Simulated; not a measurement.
The elements of this relaxed trial crystal are hidden behind letters.

```
lattice vectors (Å)
   6.3643    0.0000    0.0000
  -3.1822    5.5116    0.0000
   0.0000    0.0000    4.1209
fractional positions
X 0.3333 0.6667 0.0000
X 0.0000 0.0000 0.5000
Z 0.8241 0.1759 0.0000
Z 0.8241 0.6483 0.0000
Z 0.3517 0.1759 0.0000
```

Method: DFT PBE, scalar-relativistic, plane waves, PAW, and for the lanthanide a 4f-in-core norm-conserving potential. Plane waves to 690 eV, a 6×6×10 mesh through Γ for the 5-atom cell and 0.10 eV Gaussian smearing; no spin polarisation.

* Space group: P-6m2 (No. 187)
* Conventional cell: a = 6.364 Å, c = 4.121 Å
* Volume per atom: 28.91 Å³
* Density: 6.37 g/cm³
* Formation energy: −1.04 eV/atom
* Gap on the 6×6×10 mesh of the 5-atom cell: 0 eV (a metal)

Energies are uncorrected and count from the elements' standard states at the same level.

**Question.** X is a lanthanide and Z is a p-block element of period 4. Which elements are they?

**Answer.** X = Tb, Z = Se, so the formula is Tb2Se3. Density times volume gives a mean mass of 6.37 × 28.91/1.6605 = 110.9 u per atom, and this set has 111.0 u. Around Tb on its first site lie 6 Se at 3.18 Å; Tb on its second site is surrounded by 6 Se at 2.83 Å; around Se lie 2 Tb at 2.83 Å, 2 Se at 3.01 Å, 2 Tb at 3.18 Å and 2 Se at 3.36 Å. Other sets within the hints have nearly the same mass, so mass alone doesn't settle it; this one was computed.

Symmetry constrained the relaxation, so the result can be a saddle point. Another cell of Tb2Se3 relaxed alike, in P-3m1, lies 0.73 eV/atom lower, so this cell isn't the stable form at this level.

The lanthanide is trivalent by construction, without f bands, f moments or other valences. The reference runs of the other elements, and any phases without the lanthanide, used 420 eV, which shifts energies against them by under 10 meV/atom. The lanthanide's reference is the lowest of its hcp, dhcp and fcc cells.

Wall times with 5 atoms in the input, where recorded: PBE single point, 22 s; PBE cell relaxation (3 runs), 2.7 to 11 min each. They ran on one thread of Intel Xeon at 2.5 GHz (Skylake/Cascade Lake). Launch command: `dft run input.yaml --threads 1 --pin off --max-ram 2560MiB --backend cpu --events-out ev --progress --plain --runs-dir out`. The times give a sense of scale, and aren't a controlled comparison. The hosts were shared with other jobs. The program was a development build.
